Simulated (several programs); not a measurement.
# What each method gives for SrFCl (Janus 1T monolayer)

A free-standing Janus 1T monolayer of SrFCl, relaxed with r2SCAN in the unnamed code, was computed with several methods. The sheet's in-plane cell has a = 4.069 Å, b = 4.069 Å (γ = 120.0°), and its outermost atoms lie 2.45 Å apart along the normal. Sr has 3 F at 2.50 Å and 3 Cl at 2.84 Å; F has 3 Sr at 2.50 Å; Cl has 3 Sr at 2.84 Å. No spin polarisation. The prototype was imposed, so other structures may be more stable.

```
Sr F Cl
1.0
     4.06922    0.00000    0.00000
    -2.03461    3.52405    0.00000
     0.00000    0.00000   29.99662
Sr F Cl
1 1 1
Direct
  0.00000 0.00000 0.30826
  0.33333 0.66667 0.33684
  0.66667 0.33333 0.25501
```
Two periodic directions, a and b.

Gaps and times are for a single point on this cell. Times are rough, from shared hosts (Arm Neoverse V1), and each method has its own mesh and cell size. PM6 (MOPAC), PM7 (MOPAC), GFN1-xTB (tblite), GFN2-xTB (tblite) treat a cluster of cells at its zone centre, which samples few k points: where these miss a band edge, the gap comes out too large for that reason alone. Gaps from k meshes are read at a limited set of points (mesh, symmetry points, PBE's band edges), so each method's own least gap may be somewhat smaller. xTB and the PM methods were fitted mostly to molecules, and can miss a solid's gap by electronvolts. Minimal bases can be far off for gaps. Times of the plane-wave rungs are withheld (a dash), since they come from other jobs, hosts and meshes; the meshes of hybrids and Hartree-Fock don't converge their gaps to the digits shown. GLLB-SC's gap includes the derivative discontinuity. d marks a direct gap, i an indirect one (no mark: not told apart).

```
                          method              kind  gap (eV)  atoms computed  processor time
                     PM6 (MOPAC)    semi-empirical     10.34         cluster               –
                     PM7 (MOPAC)    semi-empirical      9.79         cluster               –
               GFN1-xTB (tblite)     tight binding      3.71         cluster               –
               GFN2-xTB (tblite)     tight binding      2.77         cluster               –
light PBE (260 eV, its own mesh)  light plane-wave    4.82 d               3           4.4 s
          PBE/single zeta (GPAW)       small basis    4.87 d               3               –
                             LDA         semilocal    4.85 d               3               –
                             PBE         semilocal    4.85 d               3               –
                  GLLB-SC (GPAW)   model potential     10.83               3               –
                          r2SCAN         semilocal    5.56 d               3               –
                         PBE+SOC         semilocal    4.80 d               3               –
                            PBE0            hybrid    6.71 d               3               –
                           HSE06            hybrid    6.03 d               3               –
                         r2SCANh            hybrid    6.20 d               3               –
                         r2SCAN0            hybrid    7.14 d               3               –
                       HSE06+SOC            hybrid    5.98 d               3               –
```

Against HSE06 (6.03 eV) the nearest gap at the points sampled is that of HSE06+SOC (-0.05 eV) and the farthest that of GLLB-SC (GPAW) (+4.80 eV). HSE06 is only a yardstick of convenience: for gaps this wide it usually falls short of measured ones, so a larger value can be the better one.

Only the rows marked +SOC include spin-orbit coupling.
